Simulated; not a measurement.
A crystal relaxed with r2SCAN in a plane-wave code has space group Fm-3m (No. 225) and a = 7.829 Å.

| atom | site | x | y | z |
| --- | --- | --- | --- | --- |
| Xx | 4a | 0.0000 | 0.0000 | 0.0000 |
| I | 8c | 0.2500 | 0.7500 | 0.7500 |

With r2SCAN the valence top lies at X and the conduction bottom at Γ–X (0.47 of the way from Γ), 1.75 eV higher; the smallest vertical gap, at X, is 2.12 eV. HSE06 gives an indirect gap of 2.13 eV, from X to Γ–X (0.47 of the way from Γ); the least direct gap is 2.47 eV at X. Meshes: r2SCAN 6×6×6, HSE06 4×4×4. r2SCAN's ε∞ is 7.6 in all directions.

Question: Which element is Xx?
A. Pb
B. Sn
C. Hf
D. Si

Answer: B. Xx is Sn: SnI2 (fluorite). Around Sn lie 8 I at 3.39 Å; around I lie 4 Sn at 3.39 Å.

No spin polarisation and no zero-point or thermal motion; the cell was built from a prototype and may be hypothetical.

Spin-orbit coupling is left out, which matters wherever the heavy atoms make up the band edges.

Where an edge lies off the special points, it is a point of the mesh or the k point where a search put PBE's edge or least direct gap, reused for the other functionals, whose own edges may lie a little apart.

The meshes of the hybrids are coarse, so their gaps aren't converged to the digits shown.

Run times: 8 timed runs behind this (inputs of 3 atoms) needed 1.4 s to 1.7 min of wall time each (median 7.2 s), on 2 threads of Intel Xeon 6975P-C (Granite Rapids). Of these: PBE band structure, 2 s; r2SCAN single point, 3 s; PBE relaxation, 6.4 s; r2SCAN relaxation, 7.9 s; HSE06 single point, 55 s. Each time covers all that its run computed. The hosts were shared with other jobs. The program was a development build.
